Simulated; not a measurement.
Theory: DFT PBE, scalar-relativistic, plane waves, PAW. Settings: cutoff 420 eV, Γ-centred meshes spaced at most about 0.3 Å⁻¹, and about 0.25 Å⁻¹ or finer for metals (2π included), Gaussian smearing. No spin polarisation.

These are static total energies at zero pressure.

Two relaxed structures of Sn₂C₃:

1.

```
Sn C
1.0
     5.42946    0.00000    0.00000
     0.00000    9.16353    0.00000
     0.00000    0.00000    3.61764
Sn C
4 6
Direct
  0.88029 0.35045 0.00000
  0.11971 0.64955 0.00000
  0.38029 0.14955 0.50000
  0.61971 0.85045 0.50000
  0.50000 0.50000 0.50000
  0.61552 0.37148 0.50000
  0.38448 0.62852 0.50000
  0.00000 0.00000 0.00000
  0.88448 0.87148 0.00000
  0.11552 0.12852 0.00000
```

2.

```
Sn C
1.0
     3.39946    1.96268    5.96101
    -3.39946    1.96268    5.96101
     0.00000   -3.92536    5.96101
Sn C
4 6
Direct
  0.49053 0.49053 0.49053
  0.54456 0.02600 0.54456
  0.02600 0.54456 0.54456
  0.54456 0.54456 0.02600
  0.77785 0.98506 0.19148
  0.98506 0.19148 0.77785
  0.19148 0.77785 0.98506
  0.19148 0.98506 0.77785
  0.77785 0.19148 0.98506
  0.98506 0.77785 0.19148
```

Question: Which form is favoured at zero pressure, and by what margin per atom?

Answer: Cell 2 is lower, by 157 meV/atom. Cell 1 has space group Pnnm (No. 58), 18.0 Å³/atom and no gap on its mesh; cell 2 has space group R3m (No. 160), 23.9 Å³/atom and a gap of 1.13 eV. Counting C atoms around Sn (those within 1.25 times the shortest such distance or 1.15 times the sum of covalent radii; the shortest distance is added where it is long for a bond; a slash parts the counts of unlike sites), cell 1 has Sn 3 and cell 2 has Sn 2/12 from 4.0 Å. Cell 1 and cell 2 both hold C–C units of three or more atoms. Even the lower one lies +0.72 eV/atom against the reference forms of the elements (uncorrected), so neither is stable at this level. In cell 1, Sn is surrounded by 3 C at 2.32–2.40 Å; C on a site of symmetry 2/m has 2 C at 1.33 Å; C on a site of symmetry m is surrounded by 1 C at 1.33 Å and 3 Sn at 2.32–2.40 Å. In cell 2, Sn on a site of symmetry 3m has 3 Sn at 2.94 Å; Sn on a site of symmetry m has 2 C at 2.21 Å and 1 Sn at 2.94 Å; around C lie 2 C at 1.40–1.41 Å and 1 Sn at 2.21 Å. Both come from invented guesses. The lowest form computed isn't among them: it has space group P-3m1 (No. 164), 22.4 Å³/atom and lies 0.57 eV/atom below the best shown.

No dispersion correction is applied, so the spacing and binding between layers, chains or molecules are poorly described (R3m), and this can change margins and order among such cells. Kohn–Sham gaps at this level usually fall short of measured ones. Cells relaxed within their symmetry can be saddle points. Some structure types and database cells were kept out of the candidates from the start, so a known form may be missing.
